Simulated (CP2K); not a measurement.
# PtS (F-43m) in CP2K: equation of state

Aim: energy against volume of PtS in PBE, for its equilibrium volume and stiffness.

Everything below comes from runs of CP2K 2026.2. Logs are shortened: lines on timing, memory, paths and dates and some standing lists are left out, and cuts for length are marked.

## 1. The structure

The structure is cubic, space group F-43m (No. 216). The conventional cell has a = 5.791 Å, b = 5.791 Å, c = 5.791 Å, α = 90.00°, β = 90.00°, γ = 90.00°. Pt (site symmetry -43m) has 4 S at 2.51 Å as nearest neighbours. S (site symmetry -43m) is surrounded by 4 Pt at 2.51 Å.

The cell comes from a database or a generator and needn't be the stable form of this composition.

## 2. Single point, PBE, 24.27 Å³/atom

Contents of pts_eos.inp:

```
&GLOBAL
  PROJECT pts_eos
  RUN_TYPE ENERGY_FORCE
  PRINT_LEVEL LOW
&END GLOBAL
&FORCE_EVAL
  METHOD QS
  STRESS_TENSOR ANALYTICAL
  &DFT
    BASIS_SET_FILE_NAME BASIS_MOLOPT_UZH
    POTENTIAL_FILE_NAME POTENTIAL_UZH
    &MGRID
      CUTOFF 450
      REL_CUTOFF 60
      NGRIDS 5
    &END MGRID
    &QS
      METHOD GPW
      EPS_DEFAULT 1.0E-10
    &END QS
    &KPOINTS
      SCHEME MONKHORST-PACK 8 8 8
      GAMMA_CENTERED T
      SYMMETRY T
      SYMMETRY_BACKEND SPGLIB
    &END KPOINTS
    &SCF
      SCF_GUESS ATOMIC
      EPS_SCF 1.0E-6
      MAX_SCF 100
      ADDED_MOS 13
      CHOLESKY OFF
      EPS_EIGVAL 1.0E-7
      &DIAGONALIZATION ON
        ALGORITHM STANDARD
      &END DIAGONALIZATION
      &MIXING ON
        METHOD BROYDEN_MIXING
        ALPHA 0.4
        BETA 1.5
        NBUFFER 8
      &END MIXING
      &SMEAR ON
        METHOD FERMI_DIRAC
        ELECTRONIC_TEMPERATURE 580.23
      &END SMEAR
    &END SCF
    &XC
      &XC_FUNCTIONAL PBE
      &END XC_FUNCTIONAL
    &END XC
    &PRINT
      &KPOINTS ON
      &END KPOINTS
      &MULLIKEN ON
      &END MULLIKEN
      &MO ON
        ENERGIES T
        OCCUPATION_NUMBERS T
        &EACH
          QS_SCF 0
        &END EACH
        ADD_LAST NUMERIC
      &END MO
    &END PRINT
  &END DFT
  &SUBSYS
    &CELL
      A 4.0947257289 0.0000000000 0.0000000000
      B 2.0473628644 3.5461365028 0.0000000000
      C 2.0473628644 1.1820455009 3.3433295575
      PERIODIC XYZ
    &END CELL
    &COORD
      SCALED
      Pt  0.0000000000 0.0000000000 0.0000000000
      S   0.2500000000 0.2500000000 0.2500000000
    &END COORD
    &KIND Pt
      BASIS_SET TZVP-MOLOPT-PBE-GTH-q18
      POTENTIAL GTH-PBE-q18
    &END KIND
    &KIND S
      BASIS_SET TZVP-MOLOPT-PBE-GTH-q6
      POTENTIAL GTH-PBE-q6
    &END KIND
    &PRINT
      &ATOMIC_COORDINATES ON
      &END ATOMIC_COORDINATES
      &CELL ON
      &END CELL
    &END PRINT
  &END SUBSYS
  &PRINT
    &FORCES ON
    &END FORCES
    &STRESS_TENSOR ON
    &END STRESS_TENSOR
  &END PRINT
&END FORCE_EVAL
```

Potentials or basis: POTENTIAL_UZH Pt GTH-PBE-q18, S GTH-PBE-q6; TZVP-MOLOPT-PBE-GTH basis.

The run is started by

```bash
OMP_NUM_THREADS=1 cp2k.psmp -i pts_eos.inp -o pts_eos.out
```

pts_eos.out:

```text

 CP2K| version string:                                       CP2K version 2026.2
 CP2K| Input file name                                               pts_eos.inp

 GLOBAL| Force Environment number                                              1
 GLOBAL| Basis set file name                                    BASIS_MOLOPT_UZH
 GLOBAL| Potential file name                                       POTENTIAL_UZH
 GLOBAL| MM Potential file name                                     MM_POTENTIAL
 GLOBAL| Coordinate file name                                      __STD_INPUT__
 GLOBAL| Method name                                                        CP2K
 GLOBAL| Project name                                                    pts_eos
 GLOBAL| Run type                                                   ENERGY_FORCE
 GLOBAL| FFT library                                                       FFTW3
[... 8 lines left out ...]
 GLOBAL| CPU model name                                                  UNKNOWN

 CELL| Volume [angstrom^3]:                                            48.546671
 CELL| Vector a [angstrom]:       4.095     0.000     0.000   |a| =     4.094726
 CELL| Vector b [angstrom]:       2.047     3.546     0.000   |b| =     4.094726
 CELL| Vector c [angstrom]:       2.047     1.182     3.343   |c| =     4.094726
 CELL| Angle (b,c), alpha [degree]:                                    60.000000
 CELL| Angle (a,c), beta  [degree]:                                    60.000000
 CELL| Angle (a,b), gamma [degree]:                                    60.000000
 CELL| Numerically orthorhombic:                                              NO
 CELL| Periodicity                                                           XYZ

 CELL_REF| Volume [angstrom^3]:                                        48.546671
 CELL_REF| Vector a [angstrom     4.095     0.000     0.000   |a| =     4.094726
 CELL_REF| Vector b [angstrom     2.047     3.546     0.000   |b| =     4.094726
 CELL_REF| Vector c [angstrom     2.047     1.182     3.343   |c| =     4.094726
 CELL_REF| Angle (b,c), alpha [degree]:                                60.000000
 CELL_REF| Angle (a,c), beta  [degree]:                                60.000000
 CELL_REF| Angle (a,b), gamma [degree]:                                60.000000
 CELL_REF| Numerically orthorhombic:                                          NO
 CELL_REF| Periodicity                                                       XYZ
[... 9 lines left out ...]
 TOTAL NUMBERS AND MAXIMUM NUMBERS

  Total number of            - Atomic kinds:                                   2
                             - Atoms:                                          2
                             - Shell sets:                                     2
                             - Shells:                                        18
                             - Primitive Cartesian functions:                 10
                             - Cartesian basis functions:                     59
                             - Spherical basis functions:                     52

  Maximum angular momentum of- Orbital basis functions:                        3
                             - Local part of the GTH pseudopotential:          2
[... 91 lines left out ...]
     3 Broy./Diag. 0.40E+00    1.6     0.04529221      -130.8170709593  6.75E-01
     4 Broy./Diag. 0.40E+00    1.6     0.00518125      -130.4406204179  3.76E-01
     5 Broy./Diag. 0.40E+00    1.6     0.00099311      -130.4218618734  1.88E-02
     6 Broy./Diag. 0.40E+00    1.6     0.00123403      -130.4035106824  1.84E-02
     7 Broy./Diag. 0.40E+00    1.6     0.00017972      -130.4014863726  2.02E-03
     8 Broy./Diag. 0.40E+00    1.6     0.00016506      -130.4016520127 -1.66E-04
     9 Broy./Diag. 0.40E+00    1.6     0.00010637      -130.4014467329  2.05E-04
    10 Broy./Diag. 0.40E+00    1.6     0.00000755      -130.4009457131  5.01E-04
    11 Broy./Diag. 0.40E+00    1.6     0.00001991      -130.4008791232  6.66E-05
    12 Broy./Diag. 0.40E+00    1.6     0.00000136      -130.4008931424 -1.40E-05
    13 Broy./Diag. 0.40E+00    1.6     0.00000108      -130.4008992121 -6.07E-06
    14 Broy./Diag. 0.40E+00    1.6     0.00000058      -130.4009014245 -2.21E-06

  *** SCF run converged in    14 steps ***

  Electronic density on regular grids:        -23.9999999998        0.0000000002
  Core density on regular grids:               23.9999999982       -0.0000000018
  Total charge density on r-space grids:       -0.0000000016
  Total charge density g-space grids:          -0.0000000016

  Overlap energy of the core charge distribution:               0.00000000003697
  Self energy of the core charge distribution:               -206.88326472754181
  Core Hamiltonian energy:                                     45.78935278728265
  Hartree energy:                                              44.55957695393442
  Exchange-correlation energy:                                -13.86573614858822
  Electronic entropic energy:                                  -0.00083028954395
  Fermi energy:                                                 0.20342120072967

  Total energy:                                              -130.40090142451587
  Total energy (extrapolated to T->0):                       -130.40048627974389

 MO| EIGENVALUES AND OCCUPATION NUMBERS FOR K POINT 1
 MO|
 MO|  Index      Eigenvalue [a.u.]        Eigenvalue [eV]             Occupation
 MO|      1              -3.386647             -92.155342               2.000000
 MO|      2              -1.722291             -46.865934               2.000000
 MO|      3              -1.722203             -46.863529               2.000000
 MO|      4              -1.722203             -46.863529               2.000000
 MO|      5              -0.286244              -7.789106               2.000000
 MO|      6               0.008523               0.231919               2.000000
[... 420 lines left out ...]
 MO|     24               0.977338              26.594723               0.000000
 MO|     25               1.049932              28.570101               0.000000
 MO| Sum:                                                              24.001640
 MO| E(Fermi):            0.203421 a.u.          5.535372 eV

 [... the levels of further k-points ...]

 !-----------------------------------------------------------------------------!
                     Mulliken Population Analysis

 #  Atom  Element  Kind  Atomic population                           Net charge
       1     Pt       1         17.778278                              0.221722
       2     S        2          6.221722                             -0.221722
 # Total charge                             24.000000                 -0.000000

 !-----------------------------------------------------------------------------!

 ENERGY| Total FORCE_EVAL ( QS ) energy [hartree]           -130.400901210450371

 FORCES| Atomic forces [hartree/bohr]
 FORCES|   Atom     x               y               z               |f|
 FORCES|      1 -8.27562054E-09  4.87155388E-09  1.87064309E-09   9.78351870E-09
 FORCES|      2  8.33033700E-09 -4.83994145E-09 -1.84886524E-09   9.81008922E-09
 FORCES| Sum     5.47164631E-11  3.16124272E-11  2.17778518E-11
 FORCES| Total atomic force                                       6.68394473E-11

 STRESS| Analytical stress tensor [bar]
 STRESS|                        x                   y                   z
 STRESS|      x       -1.34489133423E+05   1.85408199504E-01   1.31050833778E-01
 STRESS|      y        1.85408199504E-01  -1.34489326431E+05   4.99354737837E-02
 STRESS|      z        1.31050833778E-01   4.99354737837E-02  -1.34489360439E+05
 STRESS| 1/3 Trace                                            -1.34489273431E+05
 STRESS| Determinant                                          -2.43255653247E+15

 STRESS| Eigenvectors and eigenvalues of the analytical stress tensor [bar]
 STRESS|                        1                   2                   3
 STRESS| Eigenvalues  -1.34489452338E+05  -1.34489396178E+05  -1.34488971777E+05
 STRESS|      x          -0.579945030817     -0.006037091557      0.814633239413
 STRESS|      y           0.670516117695     -0.571466077394      0.473111676350
 STRESS|      z           0.462679043335      0.820603482758      0.335466879058
```

Run time: 27 s. Hardware: 1 thread of Arm Neoverse V1, shared host; peak memory 0.28 GiB.

What came out:

```yaml
Free_energy: -3548.3890 eV
Pressure: -13.4 GPa
Band_gap_on_the_k_mesh: none (metal or under the smearing width)
Mulliken_charges: Pt +0.22; S -0.22 e
```

Caveat: Mulliken charges move with the basis; the basis of atomic orbitals isn't converged, which shifts pressures, moduli and gaps.

(Part 1 of 2 ends here.)
